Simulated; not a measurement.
An input:

```yaml
crystal:
  lattice:
    - [2.4309915426, 0.0, 0.0]
    - [0.0, 2.4309915426, 0.0]
    - [0.0, 0.0, 2.4309915426]
  atoms:
    - { symbol: P, position: [0.0, 0.0, 0.0] }
hamiltonian:
  xc: r2scan
  pseudopotentials:
    kind: paw_fr
    paw:
      P: "pseudopotentials/P.paw"
basis:
  ecutwfc: 500
  fft_grid_basis: typed
kpoints:
  mp_grid: { grid: [13, 13, 13], shift: [0, 0, 0] }
magnetization:
  noncollinear: true
  spin_orbit: true
scf:
  occupations: { method: fermi_dirac, width: 0.1 }
```

Output

```
Engine: dft, x86_64-unknown-linux-gnu
Pseudopotentials: kind: paw_fr
Pseudopotential: P, paw_fr, valence charge 5, recommended cutoff 500 eV (meta_gga) 
Functional definition: r2SCAN
  parameter k0 = 0.174
  parameter k1 = 0.065
  parameter a1 = 4.9479
  exchange = r2scan_x(k0 = k0, k1 = k1, a1 = a1)
  correlation = r2scan_c
non-collinear run that drives no moment, with spin-orbit: no starting moment large enough to seed its density (crystal.atoms[].spin), no starting occupations that ask for one, no magnetisation constraint and no magnetic field, so the semilocal B_xc is pinned to zero
Crystal: 1 atoms, lattice volume = 14.366 Å³
Basis set: ecut = 500 eV, 365 PW (Γ), exchange–correlation on 72×72×72 points (64 copies of the dense FFT grid, shifted against one another)
Bands: 14, of which v1, the nominal top of the filled ones, is band 5 counted from 1 (4 counted from 0)
Symmetry: 48 space group operations + 48 with time reversal
Magnetic group: BNS 221.93 (UNI 1595), of the structure as read, at distance tolerance 2.4e-5 Å
k-points: 84 of 2197
Projection manifold: j_resolved (fully-relativistic pseudo-atomic orbitals)
Non-local potential: P, projectors of the file, l = 0: 2, l = 1: 4, l = 2: 4
PAW form: soft (Blöchl's): semilocal exchange-correlation on the pseudo side does not see the compensation charge
PAW frozen core: P, regenerated for the run's functional (the file was generated under x = pbe(κ = 0.804, μ = 0.2195149727645171), c = pbe(β = 0.06672455060314922))
PAW one-centre angular grid: P, 302 points (default); XC on 160 Gauss nodes
Initial density: superposition of atomic densities (chi_scale 0.1, normalization cell)
Initial wavefunctions: pseudopotential atomic-orbital guess
Functional: x = r2scan, c = r2scan; τ floored in thin density (d = 2e-4 eV/Å³)
iter 1 solved again at ethr=1.61e-3 eV; its pass at ethr=3.10e-3 eV (dr2=8.06e-2 eV) is discarded
SCF iter   1: F=—  HF=-758.704911 eV  |F-HF|=—  |Δ(HF+E_count)|=         —  Δρ=3.16e-2  dr2=8.10e-2  dr2_τ=1.51e-3  dr2_m=0.00e0 (ungated)  ethr=1.61e-3  |M|=0.00e0 ∫|m|=0.00e0 μB  |m|>n=0.0e0 m-floor=0.0e0 τ_xc=0.0e0  β_m=0.30  ⟨swp⟩=1.2  Hψ=5248  notcnv=0
SCF iter   2: F=—  HF=-758.763817 eV  |F-HF|=—  |Δ(HF+E_count)|=   5.89e-2  Δρ=2.33e-2  dr2=4.44e-2  dr2_τ=1.30e-4  dr2_m=0.00e0 (ungated)  ethr=1.61e-3  |M|=0.00e0 ∫|m|=0.00e0 μB  |m|>n=0.0e0 m-floor=0.0e0 τ_xc=0.0e0  β_m=0.65  ⟨swp⟩=2.1  Hψ=963  notcnv=0
SCF iter   3: F=—  HF=-758.781554 eV  |F-HF|=—  |Δ(HF+E_count)|=   1.77e-2  Δρ=2.17e-3  dr2=5.80e-4  dr2_τ=3.32e-6  dr2_m=0.00e0 (ungated)  ethr=8.88e-4  |M|=0.00e0 ∫|m|=0.00e0 μB  |m|>n=0.0e0 m-floor=0.0e0 τ_xc=0.0e0  β_m=0.53  ⟨swp⟩=3.2  Hψ=1153  notcnv=0
SCF iter   4: F=—  HF=-758.781676 eV  |F-HF|=—  |Δ(HF+E_count)|=   1.22e-4  Δρ=6.01e-4  dr2=4.95e-5  dr2_τ=2.23e-7  dr2_m=0.00e0 (ungated)  ethr=1.16e-5  |M|=0.00e0 ∫|m|=0.00e0 μB  |m|>n=0.0e0 m-floor=0.0e0 τ_xc=0.0e0  β_m=0.76  ⟨swp⟩=1.2  Hψ=616  notcnv=0
SCF iter   5: F=—  HF=-758.781692 eV  |F-HF|=—  |Δ(HF+E_count)|=   1.57e-5  Δρ=6.40e-5  dr2=4.83e-7  dr2_τ=6.54e-9  dr2_m=0.00e0 (ungated)  ethr=9.89e-7  |M|=0.00e0 ∫|m|=0.00e0 μB  |m|>n=0.0e0 m-floor=0.0e0 τ_xc=0.0e0  β_m=0.82  ⟨swp⟩=2.0  Hψ=795  notcnv=0
SCF iter   6: F=-758.781692 eV  HF=-758.781692 eV  |F-HF|=4.37e-11  |Δ(HF+E_count)|=   1.15e-7  Δρ=3.90e-6  dr2=1.70e-9  dr2_τ=1.77e-11  dr2_m=0.00e0 (ungated)  ethr=2.00e-9  |M|=0.00e0 ∫|m|=0.00e0 μB  |m|>n=0.0e0 m-floor=0.0e0 τ_xc=0.0e0  ⟨swp⟩=2.2  Hψ=1066  notcnv=0
SCF 1 converged in 6 iterations: F = -758.781692 eV  dr2 = 1.70e-9
SCF converged after 6 iterations
Magnetization: |M| = 0.0000 μB,  M = (+0.0000, +0.0000, +0.0000) μB
Absolute magnetization: 0.0000 μB (∫|m|)
  site 0: m = (+0.0000, +0.0000, +0.0000) μB, |m| = 0.0000 μB  (R = 1.00 Å)
Free energy (F): -758.781692 eV
Harris-Foulkes:  -758.781692 eV  (|F-HF|=4.37e-11)
Internal energy: -758.773385 eV  (E = F + TS)
E sigma→0 (E₀):  -758.777539 eV
Entropy (-TS):   -0.008307 eV (-8.307 meV/atom)
Fermi energy:    11.345242 eV
--- Per-component energies (eV) ---
  E_band       = 20.408415
  E_kinetic    = 71.795737
  E_local      = -24.083968  (includes V_loc(G=0)·N_el)
  E_nonlocal   = 32.671950
  E_hartree    = 5.567881
  E_xc         = -59.150859
  E_vxc        = -66.445367  (∫ρ·V_xc dr)
  E_paw        = -575.404202  (= ΣΔE_a)
  E_vpaw       = -7.751081  (= ΣTr[D̂ρ^β])
  E_aug_tail   = 0.000001  (compensation charges beyond the density's cutoff)
  E_vtau       = 3.085539  (kinetic-family band-sum trace: ∫τ·v_τ [+ j·A + Jᵃ·Aᵃ] dr)
  E_ewald      = -210.079288
  E_core_change = -0.090638  (= ΣΔE_core)
  E_smearing   = -0.008307  (= −TS)
  E_closure    = -0.000000  (closes the sum)
  Σ components = -758.781692   (vs F -758.781692, Δ=0.00e0)
```

Command:

```sh
dft run input.yaml --threads 1 --pin off --max-ram 3584MiB --backend cpu --events-out ev --progress --plain --runs-dir out
```

On 1 thread of Intel(R) Xeon(R) Platinum 8259CL CPU @ 2.50GHz (Skylake/Cascade Lake) (shared host) this took about 8 s of wall time and 8 s of CPU time.
